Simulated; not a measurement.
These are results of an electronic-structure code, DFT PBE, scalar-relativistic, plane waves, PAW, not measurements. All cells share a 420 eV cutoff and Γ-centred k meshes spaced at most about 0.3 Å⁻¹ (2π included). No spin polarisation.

All energies are static (0 K, no zero-point motion).

Question: Order these relaxed structures of InGaP2 by energy, lowest first, with the energy over the lowest of them.
A.

```
In Ga P
1.0
     4.04244    0.00000    0.00000
     0.00000    4.04244    0.00000
     0.00000    0.00000    5.76632
In Ga P
1 1 2
Direct
  0.00000 0.00000 0.00000
  0.50000 0.50000 0.50000
  0.00000 0.50000 0.72917
  0.50000 0.00000 0.27083
```

B.

```
In Ga P
1.0
     2.02667    1.17010    6.64533
    -2.02667    1.17010    6.64533
     0.00000   -2.34019    6.64533
In Ga P
1 1 2
Direct
  0.49948 0.49948 0.49948
  0.99978 0.99978 0.99978
  0.88051 0.88051 0.88051
  0.37024 0.37024 0.37024
```

Answer: A (0 meV/atom), B (11 meV/atom). Forms: A P-4m2; B R3m. Counting P atoms around Ga and In (those within 1.25 times the shortest such distance or 1.15 times the sum of covalent radii): A has In 4, Ga 4; B has In 4, Ga 4. Origin: A, invented; B, reached from a Materials Project cell.

Cells relaxed within their symmetry can be saddle points. Some types were kept out of the candidates beforehand, so the set may lack a known form.
